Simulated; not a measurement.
# A free layer of GdP

One table from this session's results is given with a row withheld; the runs are named, their logs left out.

Computed with an electronic-structure code (DFT PBE+U+D3(BJ), scalar-relativistic, plane waves, PAW, unless a step's input says otherwise).

1 further run of the same task is left out (set aside as unsound or not needed).

**Starting point**

Symmetry: P-6m2, No. 187, hexagonal system. Conventional cell: a = 4.607 Å, b = 4.607 Å, c = 28.000 Å, α = 90.00°, β = 90.00°, γ = 120.00°. Gd (site symmetry -6m2) is surrounded by 3 P at 2.66 Å. P (site symmetry -6m2) is surrounded by 3 Gd at 2.66 Å.

Coordinates:

```xyz
2
Lattice="4.6068 0.0000 0.0000 -2.3034 3.9896 0.0000 0.0000 0.0000 28.0000" Properties=species:S:1:pos:R:3 pbc="T T T"
Gd    0.0000    2.6598   13.9997
P     2.3034    1.3299   14.0003
```

The sheet was relaxed beforehand at this level: -10088.7944 eV a cell, gap on the mesh 1.36 eV, ionisation potential 4.24 eV, electron affinity 2.88 eV.

The first run:

The input, input.yaml:

```yaml
crystal:
  lattice:
    - [4.6989667758, 0.0, 0.0]
    - [-2.3494833879, 4.0694245993, 0.0]
    - [0.0, 0.0, 28.0]
  atoms:
    - { symbol: Gd, position: [0.3333333333, 0.6666666667, 0.4999886558], spin: 7.68 }
    - { symbol: P, position: [0.6666666667, 0.3333333333, 0.5000113442] }
  periodic: [true, true, false]
basis:
  ecutwfc: 420
kpoints:
  mp_grid: { grid: [9, 9, 1] }
  band_path:
    path:
      - [0, 0, 0]
      - [0.5, 0, 0]
      - [0.3333333333333, 0.3333333333333, 0]
      - [0, 0, 0]
    npoints: 8
hamiltonian:
  xc: pbe
  dispersion: d3bj
  hubbard: { sites: [{ species: Gd, l: f, u_eff: 6.0 }] }
scf:
  occupations: { method: gaussian, width: 0.02 }
  lower_state_search: "off"
output:
  forces: true
  stress: true
  eigenvalues: true
  populations: true
  write_density: true
  write_potential: true
  elf: true
  volumetric_format: npy
magnetization:
  spin_polarized: true
relax:
  adjacent_minimum: "off"
  f_tol: 0.01
  max_steps: 40
```

Launch:

```console
$ dft run input.yaml --threads 4 --pin off --max-ram 10240MiB --backend cpu --events-out ev --progress --plain --runs-dir out
```

Steps of the session up to this table: Biaxial strain: +2 %; -2 % Biaxial strain; +4 % Biaxial strain; Biaxial strain: -4 %; Biaxial strain: +7 %.

One table of the session follows, with a row left open; its other results are not shown here.

```
strain (%)  energy (meV/cell)  thickness (Å)
        -4               77.1          0.545
        -2               24.9          0.335
         0                0.0          0.001
        +2                  ?              ?
        +4              131.0          0.001
        +7              369.2          0.001
```

Q: Estimate the row for strain (%) = +2 from the others.

Worked estimate for «energy (meV/cell)». A straight line through the neighbours (0, 0.0) and (4, 131.0) gives 0.0 + (131.0 − 0.0) × (2 − 0) / (4 − 0) = 65.5; a parabola fitted to 4 rows on both sides gives 37.9.

As computed: energy (meV/cell): 34.8; thickness (Å): 0.001. In «energy (meV/cell)» the line misses by +30.7 and the parabola by +3.1.

Limits of these values: Other magnetic orders or occupations could lie lower; they were not searched in full. Spin-orbit coupling is left out, which matters for the bands of Gd. Warnings in the runs' records: xc potential rough in thin density, stress scf threshold loose.

Wall-clock times with 2 atoms in the input, where recorded: PBE+U+D3(BJ) relaxation (5 runs), 22 to 92 s each; PBE+U+D3(BJ) single point, 47 s; PBE+U+D3(BJ) cell relaxation, 48 s. They ran on 4 threads of Arm Neoverse V2. Each time covers all that its run computed. The hosts were shared, and the program was a development build.
